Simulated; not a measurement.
Input and command of a plane-wave DFT calculation:

```yaml
crystal:
  lattice:
    - [3.1709352582, 0.0, 0.0]
    - [0.0, 3.1709352582, 0.0]
    - [0.0, 0.0, 4.156190142]
  atoms:
    - { symbol: Ti, position: [0.5, 0.5, 0.5] }
    - { symbol: Te, position: [0.0, 0.0, 0.0] }
basis:
  ecutwfc: 420
kpoints:
  mp_grid: { grid: [6, 6, 4] }
hamiltonian:
  xc: pbe
scf:
  occupations: { method: gaussian, width: 0.1 }
  lower_state_search: "off"
output:
  forces: true
  stress: true
  eigenvalues: true
```

```bash
dft run input.yaml --threads 1 --pin off --max-ram 2560MiB --backend cpu --events-out ev --progress --plain --runs-dir out
```

Processor: Arm Neoverse V2, 1 thread, on a host shared with other jobs.

**Question.** How long does it run, and how much memory does it take?

**Answer.** About 1.3 s on 1 thread of Arm Neoverse V2 (shared host), peak memory 0.3 GiB. It solves 18 bands at 30 k points (the mesh reduced by the symmetry that the task leaves, which can be less than the crystal's) with about 821 plane waves, in 6 SCF iterations.
